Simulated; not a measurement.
fluorite-structured EuI2

Level of theory: DFT, PBE+U (U_eff = 6 eV on Eu 4f), scalar-relativistic, collinear spin; plane waves to 420 eV with PAW datasets, 6×6×6 k-mesh, Gaussian smearing of 0.05 eV. The datasets are the program's generated set soft_2.

```xyz
3
Lattice="0.0000 4.0066 4.0066 4.0066 0.0000 4.0066 4.0066 4.0066 0.0000" Properties=species:S:1:pos:R:3 pbc="T T T"
Eu    0.0000    0.0000    0.0000
I     2.0033    2.0033    2.0033
I     6.0099    6.0099    6.0099
```

The start was a prototype's sites filled with these elements. The Crystallography Open Database lists the compound in space groups P21/c, Pnma, so this is a trial structure.

The geometry is fixed. Moments are started on Eu in several ways. q is the propagation vector of an order in a doubled cell, in units of this cell's reciprocal vectors; doubled cells take an equivalent mesh or are counted from a ferromagnetic run in the same cell, unless said otherwise. Energies count from the first row, the state in which the cell was relaxed.

The starts:
- ferromagnetic
- no spin polarisation
- antiparallel, q = (0, 0, 1/2)
- antiparallel, q = (0, 1/2, 1/2)

Question: Which start ends lowest?

Answer: None is resolved: all magnetic starts end within 0.3 meV/atom of each other.

| start | largest typed moment (μB) | ΔE (meV/atom) | gap on the mesh (eV) | P (GPa) | final spin moments (μB) |
| --- | --- | --- | --- | --- | --- |
| ferromagnetic | 7.66* | 0.0 | 2.57 | 0.0 | Eu 6.97 |
| no spin polarisation | 0.00 | 3283.8 | metal | -2.0 | none |
| antiparallel, q = (0, 0, 1/2) | 7.00* | 0.2 | 2.85 | 0.0 | Eu 6.97, -6.97 |
| antiparallel, q = (0, 1/2, 1/2) | 7.00* | 0.3 | 2.71 | 0.0 | Eu 6.97, -6.97 |

A star marks runs that didn't start from the typed moments alone: they went on from the state of an earlier run.

The row without spin polarisation prices the pairing of the open shell's electrons, in one of several fillings that the shell can take under U, not a magnetic ordering energy.

Only orders that fit these small cells were tried, so the real crystal's order may be another.

Hund's first rule gives Eu²⁺ with 7 f electrons 7 unpaired spins, a spin moment of 7 μB; the run has 6.97 μB on Eu (atomic spheres) and 7.01 f electrons on orthogonalised orbitals. The moment is close to the ion's, so in this run the shell is localised and nearly fully polarised.

No spin–orbit coupling, a notable omission for heavy elements. Site moments are of spin, integrated over atomic spheres.

Timing: 6 of the runs behind this (inputs of 3 to 6 atoms) took 5.9 to 35 s of wall time each (median 17 s), on 2 threads of Arm Neoverse V1. Launch command: `dft run input.yaml --threads 2 --pin off --max-ram 2662MiB --backend cpu --events-out ev --progress --plain --runs-dir out`. The hosts were shared, and the program was a development build.
